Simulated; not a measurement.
The cell was built from the fluorite type and relaxed in the same program, and has space group Fm-3m; it needn't be a known or the stable phase.

Input and log of a run on TiI$_{2}$: DFT, PBE, all-electron LAPW, scalar-relativistic.

Command: `dft run input.yaml --threads 1 --pin off --max-ram 3072MiB --backend cpu --events-out ev --progress --plain --runs-dir out` The run took 61 s on 1 thread of Arm Neoverse V2 (shared host).

```yaml
crystal:
  lattice:
    - [0.0, 3.5578114276, 3.5578114276]
    - [3.5578114276, 0.0, 3.5578114276]
    - [3.5578114276, 3.5578114276, 0.0]
  atoms:
    - { symbol: Ti, position: [0.0, 0.0, 0.0] }
    - { symbol: I, position: [0.25, 0.25, 0.25] }
    - { symbol: I, position: [0.75, 0.75, 0.75] }
kpoints:
  mp_grid: { grid: [10, 10, 10] }
  band_path:
    path:
      - [0.0, 0.0, 0.0]
      - [0.5, 0.0, 0.5]
      - [0.625, 0.25, 0.625]
      - [0.375, 0.375, 0.75]
      - [0.0, 0.0, 0.0]
      - [0.5, 0.5, 0.5]
      - [0.5, 0.25, 0.75]
      - [0.5, 0.0, 0.5]
    npoints: 14
scf:
  occupations: { method: fermi_dirac, width: 0.03 }
hamiltonian:
  xc: pbe
  pseudopotentials: { kind: all_electron, lapw: { basis_error: 0.001 } }
output:
  forces: true
  stress: true
  eigenvalues: true
  fatbands: true
  populations: true
  dos: { projected: true, de: 0.2, e_range: [-14, 8] }
```

Output:

```
Ti: projections on atomic orbitals take those of the free atom 1s2 2s2 2p6 3s2 3p6 3d2 4s2, of charge +0.00 (hamiltonian.pseudopotentials.projection_atoms)
I: projections on atomic orbitals take those of the free atom 1s2 2s2 2p6 3s2 3p6 3d10 4s2 4p6 4d10 5s2 5p5, of charge +0.00 (hamiltonian.pseudopotentials.projection_atoms)
LAPW: plane waves up to 6.984 Å⁻¹, error target 1.0e-3 eV per atom; small_component_spin mean_spin; Ti in spheres of 1.544 Å, 12 of its electrons in bands, Dirac shells []; I in spheres of 1.537 Å, 25 of its electrons in bands, Dirac shells []
Engine: dft
Pseudopotentials: kind: all_electron
Pseudopotential: Ti, LAPW, valence charge 12, Koelling and Harmon's equation, gaussian nucleus
Pseudopotential: I, LAPW, valence charge 25, Koelling and Harmon's equation, gaussian nucleus
Functional definition: PBE
  parameter kappa = 0.804
  parameter beta = 0.06672455060314922
  exchange = pbe_x(kappa = kappa, mu = beta*pi^2/3)
  correlation = pbe_c(beta = beta)
Crystal: 3 atoms, lattice volume = 90.070 Å³
Basis set: ecut = 185.85103038068223 eV, 531 PW (Γ), exchange–correlation at level 2
Bands: 38, of which v1, the nominal top of the filled ones, is band 31 counted from 1 (30 counted from 0)
Symmetry: 48 space group operations
Space group: Fm-3m (ITA 225), of the structure as read, at distance tolerance 4.5e-5 Å
k-points: 47 of 1000
Non-local potential: Ti, projectors of the file, none
Non-local potential: I, projectors of the file, none
Initial density: superposition of atomic densities (chi_scale 0.1, normalization cell, long waves kept (reshape's long-wave potential 0.00 eV rms))
Initial wavefunctions: plane waves of lowest kinetic energy (no species holds an atomic orbital)
Functional: x = pbe(κ = 0.804, μ = 0.2195149727645171), c = pbe(β = 0.06672455060314922)
iter 1 solved again at ethr=5.11e-4 eV; its pass at ethr=1.00e-1 eV (dr2=3.17e-1 eV) is discarded
SCF iter   1: F=—  HF=-410517.424202 eV  |F-HF|=—  |Δ(HF+E_count)|=         —  Δρ=1.26e-2  dr2=3.17e-1  ethr=5.11e-4  ⟨swp⟩=2.8  Hψ=11578  notcnv=0
preconditioner: auto → LDOS  [metal: Δε(μ)=0.002 eV  Ē_g=7.871 eV  σ=0.030 eV  W_gap=0.02  n_scr=26 (ndim 8)  ℏωp=16.6 eV  f_vac=0.091  D(μ)=14.51/eV (n_scr^D=258)  β→1.0]
SCF iter   2: F=—  HF=-410517.376956 eV  |F-HF|=—  |Δ(HF+E_count)|=   4.72e-2  Δρ=4.76e-3  dr2=3.41e-2  ethr=5.11e-4  ⟨swp⟩=2.4  Hψ=5615  notcnv=0
SCF iter   3: F=—  HF=-410517.385035 eV  |F-HF|=—  |Δ(HF+E_count)|=   8.08e-3  Δρ=4.81e-3  dr2=6.13e-2  ethr=5.51e-5  ⟨swp⟩=2.0  Hψ=5511  notcnv=0
SCF iter   4: F=—  HF=-410517.364223 eV  |F-HF|=—  |Δ(HF+E_count)|=   2.08e-2  Δρ=2.65e-3  dr2=1.31e-2  ethr=5.51e-5  ⟨swp⟩=2.0  Hψ=5558  notcnv=0
SCF iter   5: F=—  HF=-410517.364555 eV  |F-HF|=—  |Δ(HF+E_count)|=         —  Δρ=9.21e-4  dr2=1.68e-3  ethr=2.11e-5  ⟨swp⟩=2.0  Hψ=5477  notcnv=0
the basis was enlarged: its passes take 457.7 KiB over the memory plan, 1 of 1 planned eigensolver slots
SCF iter   6: F=—  HF=-410517.363519 eV  |F-HF|=—  |Δ(HF+E_count)|=   1.04e-3  Δρ=3.09e-4  dr2=1.68e-4  ethr=2.70e-6  ⟨swp⟩=2.0  Hψ=5313  notcnv=0
iter 7 solved again at ethr=5.08e-9 eV; its pass at ethr=2.71e-7 eV (dr2=3.15e-6 eV) is discarded
SCF iter   7: F=—  HF=-410517.363600 eV  |F-HF|=—  |Δ(HF+E_count)|=   8.19e-5  Δρ=4.25e-5  dr2=3.15e-6  ethr=5.08e-9  ⟨swp⟩=2.1  Hψ=9024  notcnv=0
SCF iter   8: F=—  HF=-410517.363609 eV  |F-HF|=—  |Δ(HF+E_count)|=   8.35e-6  Δρ=1.33e-5  dr2=2.72e-7  ethr=5.08e-9  ⟨swp⟩=3.0  Hψ=5781  notcnv=0
SCF iter   9: F=-410517.363609 eV  HF=-410517.363609 eV  |F-HF|=2.25e-8  |Δ(HF+E_count)|=   3.53e-7  Δρ=2.76e-6  dr2=6.75e-9  ethr=4.39e-10  ⟨swp⟩=3.0  Hψ=5717  notcnv=0
SCF 1 converged in 9 iterations: F = -410517.363609 eV  dr2 = 6.75e-9
NSCF: frozen V_eff on 99 k-points
SCF converged after 9 iterations
Free energy (F): -410517.363609 eV
Harris-Foulkes:  -410517.363609 eV  (|F-HF|=2.25e-8)
Internal energy: -410517.324006 eV  (E = F + TS)
E sigma→0 (E₀):  -410517.343808 eV
Entropy (-TS):   -0.039603 eV (-13.201 meV/atom)
Fermi energy:    11.436956 eV
--- Per-component energies (eV) ---
  E_band       = -2825.674838
  E_kinetic    = 433344.735162
  E_xc         = -11029.358028
  E_electrostatic = -832832.701140  (all electrons and nuclei)
  E_smearing   = -0.039603  (= −TS)
  E_closure    = 0.000000  (closes the sum)
  E_atoms      = -410507.378095  (free atoms, spherical and without spin; not in F)
  Σ components = -410517.363609   (vs F -410517.363609, Δ=0.00e0)
  Basis errors (estimates in eV, not in F): energy 3.4e-4 per atom: plane waves 2.9e-4 (1.6e-4 summed), levels above the bands 1.9e-39, relativity 2.6e-8, radial functions 4.8e-5, core shells 3.1e-9; eigenvalues (radial functions only) 1.8e-6; not estimated: angular momenta, meshes, grids; target (lapw.basis_error) 1.0e-3; muffin-tin radii Ti 1.544 Å, I 1.537 Å
--- Forces (eV/Å), atoms counted from 1 ---
  atom   1  Ti    -0.00000000     0.00000000     0.00000000
  atom   2  I      0.00000000     0.00000000     0.00000000
  atom   3  I      0.00000000     0.00000000    -0.00000000
  max |Σ_I F_I| component: 2.31e-18 eV/Å
--- Stress (GPa, compression-positive) ---
        0.007184      -0.000000      -0.000000
       -0.000000       0.007184      -0.000000
       -0.000000      -0.000000       0.007184
  P = ⅓ Tr σ = 0.0072 GPa (0.072 kbar)
--- Band table (eV; the first three rows and the last of 47) ---
  k-point 0: bands = ["-164.9631", "-164.9631", "-111.9562", "-111.9562", "-111.9562", "-111.9562", "-111.9562", "-111.9562", "-46.3348", "-34.7600", "-34.7600", "-34.7552", "-34.7552", "-34.7552", "-34.7517", "-34.7517", "-34.7517", "-34.7484", "-34.7484", "-22.6065", "-22.6065", "-22.6065", "-3.5579", "-1.3256", "6.2447", "6.2447", "6.2447", "9.1523", "9.1523", "9.1523", "11.1874", "11.1874", "12.9517", "12.9517", "12.9517", "13.3504", "13.9196", "13.9196"]
  k-point 1: bands = ["-164.9631", "-164.9631", "-111.9562", "-111.9562", "-111.9562", "-111.9562", "-111.9562", "-111.9562", "-46.3348", "-34.7598", "-34.7598", "-34.7551", "-34.7551", "-34.7551", "-34.7518", "-34.7518", "-34.7518", "-34.7487", "-34.7487", "-22.6067", "-22.6065", "-22.6065", "-3.5080", "-1.3927", "6.2838", "6.2838", "6.3214", "8.8779", "8.9708", "8.9708", "11.2859", "11.2859", "12.6532", "12.8631", "12.8631", "13.6689", "14.1631", "14.1631"]
  k-point 2: bands = ["-164.9631", "-164.9631", "-111.9562", "-111.9562", "-111.9562", "-111.9562", "-111.9562", "-111.9562", "-46.3348", "-34.7589", "-34.7589", "-34.7549", "-34.7549", "-34.7548", "-34.7521", "-34.7521", "-34.7521", "-34.7495", "-34.7495", "-22.6074", "-22.6066", "-22.6066", "-3.3629", "-1.5797", "6.3998", "6.3998", "6.5114", "8.3019", "8.5608", "8.5608", "11.4257", "11.4257", "12.2437", "12.7718", "12.7718", "14.2082", "14.7333", "14.7333"]
  k-point 46: bands = ["-164.9631", "-164.9631", "-111.9562", "-111.9562", "-111.9562", "-111.9562", "-111.9562", "-111.9562", "-46.3348", "-34.7581", "-34.7569", "-34.7546", "-34.7541", "-34.7534", "-34.7534", "-34.7527", "-34.7522", "-34.7515", "-34.7503", "-22.6086", "-22.6080", "-22.6074", "-2.5323", "-2.3317", "4.9793", "5.4464", "6.8447", "7.8230", "9.2377", "10.1733", "11.3633", "11.5710", "12.0179", "12.1392", "12.8165", "14.2617", "15.7117", "16.8386"]
--- Löwdin populations: 3 sites ---
  site symbol       q [e]
     0     Ti     21.4695
     1      I     53.1468
     2      I     53.1468
  spilling = 0.001850 (of n_electrons = 128.000000)
```
